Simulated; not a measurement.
AgAu:

```xyz
2
Lattice="3.0574 0.0000 0.0000 0.0000 3.0574 0.0000 0.0000 0.0000 4.2953" Properties=species:S:1:pos:R:3 pbc="T T T"
Ag    0.0000    0.0000    0.0000
Au    1.5287    1.5287    2.1476
```

The cell was built by a generator and needn't be a form met in nature.

```yaml
Program: an electronic-structure code
Task: relaxation of cell and atoms
Functional: PBEsol
Dispersion: D4
Potentials_or_basis: built-in PAW
Cutoff: "420 eV (not typed: the program's choice for these potentials)"
k_mesh: 9 × 9 × 6
Occupations: fermi-dirac, width 0.05 eV
Spin: no spin polarisation
```

At the start: volume 20.08 Å³/atom.

Q: How do energy, volume and symmetry change on relaxing?

A: It ends after 7 steps and the volume is 16.42 Å³/atom (-18.2 %); space group P4/mmm (No. 123, to 0.05 Å).

The path:
| step | energy change (eV) | largest force (eV/Å) | volume (Å³) |
| --- | --- | --- | --- |
| 1 | 0.0000 | 0.0000 | 40.15 |
| 2 | -0.4744 | 0.0000 | 34.69 |
| 3 | -0.4976 | 0.0000 | 31.56 |
| 4 | -0.5241 | 0.0000 | 32.83 |
| 5 | -0.5244 | 0.0000 | 32.83 |
| 6 | -0.5245 | 0.0000 | 32.84 |
| 7 | -0.5227 | 0.0000 | 32.84 |

Final structure:
```
Ag Au
1.0
     2.83090    0.00000    0.00000
     0.00000    2.83090    0.00000
     0.00000    0.00000    4.09749
Ag Au
1 1
Direct
  0.00000 0.00000 0.00000
  0.50000 0.50000 0.50000
```

Caveat: the volume moved by over 15 %; the plane-wave basis is chosen anew once the cell has moved, so the energies of steps on either side of that aren't comparable; pairwise dispersion overbinds metals, which lowers pressure and volume; the PAW data sets come from PBE, with cores solved anew for the run's functional, which leaves a small shift of forces and pressure.

Run time: the PBEsol+D4 cell relaxation behind this (2 atoms in its input) took 24 s of wall time on 2 threads of Intel Xeon at 2.7 GHz, with a peak memory of 0.41 GiB. Launch command: `dft run input.yaml --threads 2 --pin off --max-ram 5632MiB --backend cpu --events-out ev --progress --plain --runs-dir out`. The host was shared with other jobs. The program was a development build.
